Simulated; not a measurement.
Theory: DFT PBE, scalar-relativistic, plane waves, PAW. All cells share a 420 eV cutoff and Γ-centred k meshes spaced about 0.3 Å⁻¹ or finer (0.25 for metals, 2π included). No spin polarisation.

Temperature and zero-point effects are left out.

Compare these two cells of Ca3Zn3Pd2, each relaxed at this level.

A. Space group P-6m2 (No. 187), hexagonal, a = 7.264 Å, c = 4.120 Å. Ca is surrounded by 2 Pd at 2.93 Å, 4 Zn at 3.16 Å, 4 Ca at 3.61–3.65 Å and 2 Pd at 3.63 Å; Zn has 2 Pd at 2.60 Å, 2 Zn at 2.75 Å and 4 Ca at 3.16 Å; Pd on its first site has 6 Ca at 2.93 Å; Pd on its second site has 6 Zn at 2.60 Å.

B. Space group Pmmm (No. 47), orthorhombic, a = 3.905 Å, b = 4.616 Å, c = 9.564 Å. Ca on a site of symmetry mm2 has 6 Zn at 3.00–3.24 Å, 4 Pd at 3.07 Å, 2 Ca at 3.40 Å and 2 Ca at 3.91 Å; Ca on a site of symmetry mmm is surrounded by 4 Zn at 3.02 Å, 4 Ca at 3.40 Å, 4 Pd at 3.61 Å and 2 Ca at 3.91 Å; around Zn on its first site lie 4 Pd at 2.62 Å, 4 Zn at 3.02 Å and 4 Ca at 3.24 Å; Zn on its second site has 8 Ca at 3.02–3.17 Å; Pd has 2 Zn at 2.62 Å, 2 Zn at 2.90 Å, 4 Ca at 3.07 Å, 1 Pd at 3.50 Å and 2 Ca at 3.61 Å; 1 more site not described.

Question: Which would you expect to be lower, and how large is the difference?

Answer: B is lower, by 56 meV/atom. A has space group P-6m2 (No. 187), 23.5 Å³/atom and no gap on its mesh; B has space group Pmmm (No. 47), 21.6 Å³/atom and no gap. Counting all near atoms (those within 1.25 times the shortest distance at each site; a plus sign parts nearer from farther groups; a slash parts the counts of unlike sites), A has Ca 6+6, Zn 4+4, Pd 6 and B has Ca 12/4+8, Zn 8/12/4+8, Pd 2+6. The denser one is the lower, and pressure would at first widen the difference. Both come from trial cells of a structure search, whose lowest cell (R32, 24.0 Å³/atom) lies 93 meV/atom below the lower of the two.

Trial moments fell under 0.15 μB along the way in P-6m2 and Pmmm; another start might hold them. Cells relaxed within their symmetry can be saddle points. Some candidate types were left out of the draw beforehand, so a known form may be missing.

Wall-clock times with 8 atoms in the input, where recorded: PBE single point (2 runs), 80 s to 1.8 min each; PBE cell relaxation (3 runs), 8.4 to 13 min each. They ran on one thread of Arm Neoverse N1. Launch command: `dft run input.yaml --threads 1 --pin off --max-ram 2560MiB --backend cpu --events-out ev --progress --plain --runs-dir out`. Each time covers all that its run computed. The hosts were shared with other jobs. The program was a development build.
